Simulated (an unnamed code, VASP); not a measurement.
One calculation of HfSi, two programs

File INCAR:

```
PREC = Accurate
ENCUT = 520
EDIFF = 1E-8
ISMEAR = -1
SIGMA = 0.05
LREAL = F
LASPH = T
NELM = 100
ALGO = Fast
ISIF = 2
LWAVE = F
LCHARG = F
GGA = PE
LEFG = T
NBANDS = 14
```

File KPOINTS:

```
Automatic mesh
0
Gamma
  12 12 12
```

POSCAR

```
HfSi
1.0
    0.0000000000      3.0489592352      3.0489592352
    3.0489592352      0.0000000000      3.0489592352
    3.0489592352      3.0489592352      0.0000000000
Hf Si
1 1
Direct
    0.0000000000      0.0000000000      0.0000000000
    0.2500000000      0.2500000000      0.2500000000
```

Input for the unnamed code:

```yaml
crystal:
  lattice:
    - [0.0, 3.0489592352, 3.0489592352]
    - [3.0489592352, 0.0, 3.0489592352]
    - [3.0489592352, 3.0489592352, 0.0]
  atoms:
    - { symbol: Hf, position: [0.0, 0.0, 0.0] }
    - { symbol: Si, position: [0.25, 0.25, 0.25] }
kpoints:
  mp_grid: { grid: [12, 12, 12] }
scf:
  occupations: { method: fermi_dirac, width: 0.05 }
hamiltonian:
  xc: pbe
  pseudopotentials: { kind: paw }
output:
  forces: true
  stress: true
  eigenvalues: true
  efg: { contact_densities: true }
```

Change from the starting cell: volume scaled by 1.02, PAW files.

Alike in both runs: task electric field gradients; functional PBE; k mesh 12 × 12 × 12; occupations fermi-dirac, width 0.05 eV; no spin polarisation.

```csv
,VASP,unnamed code
version,VASP 6.6.1,unnamed code
potentials or method,"VASP PAW PBE potentials, release 64 (Hf_pv, Si)","PAW with the unnamed code's default frozen-core files, scalar-relativistic"
plane-wave cutoff (eV),520,420
valence electrons in the cell,14,30
```

|  | VASP | unnamed code | unnamed code less VASP |
| --- | --- | --- | --- |
| pressure (GPa) | -1.4 | -1.2 | +0.14 |
| Vzz of the field gradient on the site that differs most (V/Å²) | 0.0 | 0.0 | 0.00 |

The two sets of potentials don't hold the same shells in valence. The unnamed code warned: «gradients_without_spin_orbit».

Caveats: spin-orbit coupling is left out, which moves the levels of the heavy elements. A k mesh can miss the band edges.
